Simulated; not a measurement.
Theory: DFT PBE, scalar-relativistic, plane waves, PAW. Cutoff 420 eV, Γ-centred meshes of about 0.25 Å⁻¹ or finer for metals and 0.3 Å⁻¹ for insulators (2π included), Gaussian smearing. No spin polarisation.

Temperature and zero-point effects are left out.

Two relaxed structures of BeCd₃S₄:

A.

Space group P-4m2 (No. 115). a = 3.934 Å, b = 3.934 Å, c = 11.728 Å, α = 90.00°, β = 90.00°, γ = 90.00°
```json
{"atom": "Be", "site": "1a", "symmetry": "-4m2", "x": "0.0000", "y": "0.0000", "z": "0.0000"}
{"atom": "Cd", "site": "1d", "symmetry": "-4m2", "x": "0.0000", "y": "0.0000", "z": "0.5000"}
{"atom": "Cd", "site": "2f", "symmetry": "2mm.", "x": "0.5000", "y": "0.5000", "z": "0.2267"}
{"atom": "S", "site": "2g", "symmetry": "2mm.", "x": "0.0000", "y": "0.5000", "z": "0.0889"}
{"atom": "S", "site": "2g", "symmetry": "2mm.", "x": "0.0000", "y": "0.5000", "z": "0.6366"}
```

B.

Space group P-43m (No. 215). a = 5.652 Å, b = 5.652 Å, c = 5.652 Å, α = 90.00°, β = 90.00°, γ = 90.00°
```json
{"atom": "Be", "site": "1a", "symmetry": "-43m", "x": "0.0000", "y": "0.0000", "z": "0.0000"}
{"atom": "Cd", "site": "3c", "symmetry": "-42.m", "x": "0.5000", "y": "0.0000", "z": "0.5000"}
{"atom": "S", "site": "4e", "symmetry": ".3m", "x": "0.7792", "y": "0.7792", "z": "0.2208"}
```

Task: Which is lower in energy, and by how much?

Result: B is lower, by 28 meV/atom. A has Be and Cd ordered on zinc blende sites, space group P-4m2 (No. 115), 22.7 Å³/atom and a gap of 1.42 eV on its mesh; B has Be and Cd ordered on zinc blende sites, space group P-43m (No. 215), 22.6 Å³/atom and a gap of 1.64 eV. In A, Be is surrounded by 4 S at 2.23 Å; Cd on a site of symmetry -4m2 has 4 S at 2.54 Å; S on its first site is surrounded by 2 Be at 2.23 Å and 2 Cd at 2.55 Å; 2 more sites not described. In B, Be has 4 S at 2.16 Å; around Cd lie 4 S at 2.56 Å; S is surrounded by 1 Be at 2.16 Å and 3 Cd at 2.56 Å. Both come from trial cells of a structure search, whose lowest cell (Pmn2_1, 22.5 Å³/atom) lies 26 meV/atom below the lower of the two.

Kohn–Sham gaps at this level usually fall short of measured ones. With atoms moved at random, B came back. A had no clear such test and can be a saddle point. Some candidate types were left out of the draw beforehand, so a known form may be missing.

Timing: 3 of the runs behind this (PBE cell relaxation; inputs of 8 to 16 atoms) took 61 s to 5.2 min of wall time each, on one thread of Intel Xeon Platinum 8259CL (Skylake/Cascade Lake). Launch command: `dft run input.yaml --threads 1 --pin off --max-ram 2560MiB --backend cpu --events-out ev --progress --plain --runs-dir out`. The hosts were shared, so the times are rough. The program was a development build.
